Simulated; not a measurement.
The numbers come from plane-wave PAW DFT: r2SCAN, with U_eff = 3.18 eV on Yb f (all-electron-ortho-atomic projectors), collinear spin, 500 eV, 3×5×5 Γ-centred k points, fermi-dirac occupations (width 0.1 eV). Nothing was relaxed.

Computed maps in the lattice plane spanned by a (left to right, 5.85 Å, 18 points from zero) and c (bottom to top, 4.25 Å, 13 points from zero), 109° apart, at height 0.750 along b. The fields are smooth PAW ones with compensation charges, not the true ones near nuclei.

Valence density. Digits on a logarithmic scale: 0 up to 0.03 e/Å³, each further digit a factor of 1.6, 9 from 1.3 e/Å³ up:
```
799864224799864235
999964236999974357
999963358999974469
999753468999864469
998655568998643468
666899766665322356
469999964432111234
489999963210000123
699999842100000113
699999631111100113
589996321123321113
467754211356532112
567653213689753223
```

Spin density. Ten even steps from '0' (-0.02 e/Å³) to '9' (2.42 e/Å³):
```
000000000000000000
000000000000000000
000000000000000000
000000000000000000
000000000000000000
000000000000000000
000121000000000000
000682000000000000
002981000000000000
002430000000000000
000000000000000000
000000000000000000
000000000000000000
```

Question: The cell is YbHO$_{2}$. Which atoms lie within 0.2 Å of this plane, and where (fractions of a and c)?

Answer: O at (0.57, 0.76), Yb at (0.19, 0.33), O at (0.06, 0.77), H at (0.58, 0.99). The whole cell:
```xyz
8
Lattice="5.8487 0.0000 0.0000 0.0000 3.5670 0.0000 -1.4062 0.0000 4.0154" Properties=species:S:1:pos:R:3 pbc="T T T"
O     2.2779    2.6753    3.0316
O     2.1646    0.8918    0.9838
Yb    0.6563    2.6753    1.3291
Yb    3.7862    0.8918    2.6863
O    -0.7449    2.6753    3.0959
O     5.1875    0.8918    0.9195
H     2.0146    2.6753    3.9672
H     2.4279    0.8918    0.0482
```

Magnetic state (reached from a saved solution, and it need not be the lowest): Yb3 up, Yb4 down.

Origin: a known structure type with other elements, at an estimated volume, so it need not be a known compound.

Timing: the run behind this (8 atoms in its input) took 5.3 min (wall time) on one thread (processor not recorded). The program was a development build.
